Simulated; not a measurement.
## Mg4CdS3: a bulk modulus from differences

The structure comes from a proposed guess, relaxed at this level; another structure or a mixture of phases may lie lower.

Method: DFT PBE, scalar-relativistic, plane waves, PAW. Settings of the last relaxation (8-atom cell): 420 eV, 12×12×4 k points, Gaussian smearing of 0.10 eV, no spin polarisation.

```yaml
crystal:
  lattice:
    - [3.62919, 0.00000, 0.00000]
    - [-1.81460, 3.14297, 0.00000]
    - [0.00000, 0.00000, 13.91122]
  atoms:
    - { symbol: Mg, position: [0.33333, 0.66667, 0.60912] }
    - { symbol: Mg, position: [0.66667, 0.33333, 0.39088] }
    - { symbol: Mg, position: [0.66667, 0.33333, 0.16653] }
    - { symbol: Mg, position: [0.33333, 0.66667, 0.83347] }
    - { symbol: Cd, position: [0.00000, 0.00000, 0.00000] }
    - { symbol: S, position: [0.66667, 0.33333, 0.72131] }
    - { symbol: S, position: [0.33333, 0.66667, 0.27869] }
    - { symbol: S, position: [0.00000, 0.00000, 0.50000] }
```

The cell was set to several volumes, with shape and atoms relaxed at each where symmetry leaves them free. Pressure is positive in compression, and energies count from the lowest row. No row has a gap on its mesh.

```csv
row,V (Å³/atom),P (GPa),ΔE (meV/atom)
1,17.455,9.36,62.1
2,18.050,?,?
3,18.645,3.93,13.8
4,19.240,1.81,3.2
5,19.835,0.00,0.0
6,20.430,-1.55,3.0
7,21.025,-2.86,11.2
8,21.818,-4.31,29.1
```

Question: Find B = −V·ΔP/ΔV from rows 4 and 6 and from rows 1 and 3, and from the two its slope B′ and its value B0 at zero pressure.

Answer: Rows 4 and 6 give −(19.240 + 20.430)/2 × (-1.55 − (1.81))/(20.430 − 19.240) = 56.0 GPa at a mean pressure of 0.13 GPa. Rows 1 and 3 give −(17.455 + 18.645)/2 × (3.93 − (9.36))/(18.645 − 17.455) = 82.4 GPa at a mean pressure of 6.64 GPa. So B′ = (82.4 − 56.0)/(6.64 − (0.13)) = 4.06 and B0 = 56.0 − 4.06 × (0.13) = 55.5 GPa. A third-order Birch–Murnaghan fit to all the energies gives B0 = 55.6 GPa and B′ = 4.3.

Question: Estimate the pressure and energy of row 2.

Answer: From row 5, V0 = 19.835 × (1 + (0.00)/55.5) = 19.835 Å³/atom. Murnaghan's form P = (B0/B′)·[(V0/V)^B′ − 1] gives (55.5/4.06) × [(19.835/18.050)^4.06 − 1] = 6.38 GPa; the computed pressure is 6.43 GPa, so the estimate is off by -0.05 GPa. The work of compression from row 3, with the mean of the two pressures, gives ΔE = 13.8 + (6.38 + 3.93)/2 × (18.645 − 18.050)/160.2 × 1000 = 32.9 meV/atom (1 eV/Å³ = 160.2 GPa); the computed value is 32.9 meV/atom.

The zero gap may come from the functional, which often closes small gaps, or the cell may be a true semimetal. All volumes keep the k mesh of the relaxed cell. A later test with randomly moved atoms came back to the same energy, though modes that don't fit the test's cell weren't probed.

Wall-clock times with 8 atoms in the input, where recorded: PBE cell relaxation (2 runs), 25 s to 2.1 min each; PBE fixed-volume relaxation (7 runs), 1.8 to 2.3 min each. They ran on one thread of Arm Neoverse V2. Launch command: `dft run input.yaml --threads 1 --pin off --max-ram 2560MiB --backend cpu --events-out ev --progress --plain --runs-dir out`. Each time covers all that its run computed. The hosts were shared, so the times are rough. The program was a development build.
